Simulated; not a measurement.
Formation energy of YN (PbO-type structure)

Method: PBEsol, scalar-relativistic; no spin polarisation; PAW, 420 eV, 8×8×10 k-mesh, Gaussian smearing of 0.05 eV; PAW files: the program's generated set soft_2.

The start was a prototype's sites filled with these elements. The Crystallography Open Database lists the compound in space group Fm-3m (rock salt), so this is a trial structure.

Symmetry: P4/nmm, No. 129, tetragonal system. The conventional cell has a = 4.214 Å, b = 4.214 Å, c = 3.379 Å, α = 90.00°, β = 90.00°, γ = 90.00°. Y (site symmetry 4mm) has 4 N at 2.28 Å as nearest neighbours. N (site symmetry -4m2) has 4 Y at 2.28 Å as nearest neighbours. (Neighbours are counted to 15 % beyond the shortest distance.)

The elements were computed in their standard states (gases as isolated molecules) with the same datasets, cutoff and functional. Total energies depend on the potentials used, so only differences within one code and one set of settings carry meaning.

Energy of the relaxed cell (4 atoms, smearing extrapolated to zero): -8352.523 eV. Elements, in eV/atom: Y -3795.074, N -378.472.

Task: What is the formation energy?

Result: [-8352.523 − (2 × -3795.074 + 2 × -378.472)] / 4 = -1.36 eV/atom, or -131 kJ per mole of atoms.

The value is for 0 K, without zero-point energy and without any correction for the binding of gas molecules. The functional's error in the binding of N₂ enters directly. A negative value shows stability against the elements alone, not against other compounds or structures.

Formal charges Y³⁺, N³⁻ balance and leave closed shells on every ion, so a band insulator is expected, and the gap is 1.03 eV.

Kohn–Sham gaps of semilocal functionals lie under measured ones, often by a third or more.

Cost: the PBEsol single point behind this (4 atoms in its input) took 12 s of wall time on 4 threads (processor not recorded). The program was a development build.
